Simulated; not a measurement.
## How settings move the G0W0 gap of YP (zincblende)

YP in the zincblende structure, relaxed with r2SCAN; one-shot G0W0 without spin-orbit coupling. Spin-unpolarised throughout. Whether this structure exists isn't addressed.

```
Y P
1.0
     0.00000    3.14490    3.14490
     3.14490    0.00000    3.14490
     3.14490    3.14490    0.00000
Y P
1 1
Cartesian
  0.0000 0.0000 0.0000
  1.5724 1.5724 1.5724
```

Gaps are read over the mesh points alone. G0W0 values are finite-basis, finite-mesh values.
```
 start       potentials      frequency model   mesh  empty bands  screening cutoff (eV)  Kohn-Sham gap (eV)  G0W0 gap (eV)        rough cost
   PBE              PAW  contour deformation  4×4×4          101                     80                1.64           2.29   11 core-seconds
   PBE              PAW  contour deformation  4×4×4          233                    140                1.64           2.39   50 core-seconds
   PBE              PAW  contour deformation  4×4×4          429                    210                1.64           2.43    3 core-minutes
 HSE06              PAW  contour deformation  4×4×4          233                    140                2.37           2.74    2 core-minutes
   LDA              PAW  contour deformation  4×4×4          233                    140                1.50           2.35   50 core-seconds
r2SCAN              PAW  contour deformation  4×4×4          233                    140                1.94           2.55   60 core-seconds
   PBE              PAW     Godby-Needs pole  4×4×4          233                    140                1.64           2.36   70 core-seconds
   PBE              PAW  contour deformation  6×6×6          101                     80                1.64           2.29   60 core-seconds
   PBE  norm-conserving  contour deformation  4×4×4          233                    140                1.64           2.38  100 core-seconds
```

The quasiparticle gap on this mesh is 2.43 eV (direct at X), against 1.64 eV from PBE: +0.79 eV. Renormalisation factors Z lie between 0.71 and 0.77.

Raising bands and cutoff together moves the gap by +0.10 eV (80 to 140 eV), then +0.04 eV (140 to 210 eV); the last step is small, which bounds nothing strictly. Starting from HSE06 (2.37 eV against PBE's 1.64 eV) gives 2.74 eV, +0.35 eV from G0W0@PBE at the same screening cutoff. Starting from LDA (1.50 eV against PBE's 1.64 eV) gives 2.35 eV, -0.04 eV from G0W0@PBE at the same screening cutoff. Starting from r2SCAN (1.94 eV against PBE's 1.64 eV) gives 2.55 eV, +0.16 eV from G0W0@PBE at the same screening cutoff. The Godby-Needs plasmon pole differs from contour deformation by -0.03 eV. A 6×6×6 mesh in place of 4×4×4 changes the opening over PBE by 0.00 eV (the gap on the mesh by 0.00 eV). Norm-conserving potentials (wave cutoff 980 eV against 420 eV) shift the quasiparticle gap by -0.01 eV and the PBE gap by 0.00 eV. r2SCAN runs take a wave cutoff of 500 eV.

Hardware for the timed runs behind this: 2 threads of Intel Xeon Platinum 8375C (Ice Lake). The hosts were shared, and the program was a development build.
